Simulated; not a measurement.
**TlBi$_{2}$ with and without relativity**

```xyz
3
Lattice="5.7243 0.0000 0.0000 -2.8622 4.9574 0.0000 0.0000 0.0000 3.4607" Properties=species:S:1:pos:R:3 pbc="T T T"
Tl    0.0000    0.0000    0.0000
Bi    2.8622    1.6525    1.7304
Bi    0.0000    3.3050    1.7304
```

The cell comes from a relaxation on PAW files under the same functional, begun from a database entry that needn't be the ground state.

All-electron LAPW under PBE, with a Γ-centred 7×7×11 k mesh, Fermi–Dirac smearing of 0.05 eV, no spin polarisation. The basis error target is 0.5 meV/atom. The same cell is solved at each level of relativity (Schrödinger's equation, the scalar-relativistic one, Dirac's), and each level may then relax the cell.

```json
{"level": "scalar-relativistic", "P at the cell (GPa)": "0.01", "gap (eV)": "0.00", "relaxed V (Å³/atom)": "32.74"}
{"level": "non-relativistic", "P at the cell (GPa)": "?", "gap (eV)": "0.00", "relaxed V (Å³/atom)": "?"}
{"level": "with spin–orbit coupling", "P at the cell (GPa)": "0.60", "gap (eV)": "0.00", "relaxed V (Å³/atom)": "–"}
```

(1) What belongs in the row "non-relativistic", column "P at the cell (GPa)"?

(2) Give the missing entry: row "non-relativistic", column "relaxed V (Å³/atom)".

(3) Does scalar relativity shrink or swell this crystal?

(4) How do the Löwdin populations move when relativity is switched off?

Results:

(1) 1.41.

(2) 33.68.

(3) It shrinks it by 2.8 % in volume against the non-relativistic cell.

(4) Tl 6s 1.79 → 1.60, Tl 6p 1.44 → 1.62, Bi 6s 1.89 → 1.78, Bi 6p 2.99 → 3.07 electrons an atom. The projections hold only the shells that the free atoms fill, so charge of other character is partly counted to these shells and partly left out.

Run times: 5 timed runs behind this (inputs of 3 atoms) needed 73 s to 13 min of wall time each (median 86 s), on one thread of Arm Neoverse V1. Launch command: `dft run input.yaml --threads 1 --pin off --max-ram 3072MiB --backend cpu --events-out ev --progress --plain --runs-dir out`. The hosts were shared, and the program was a development build.
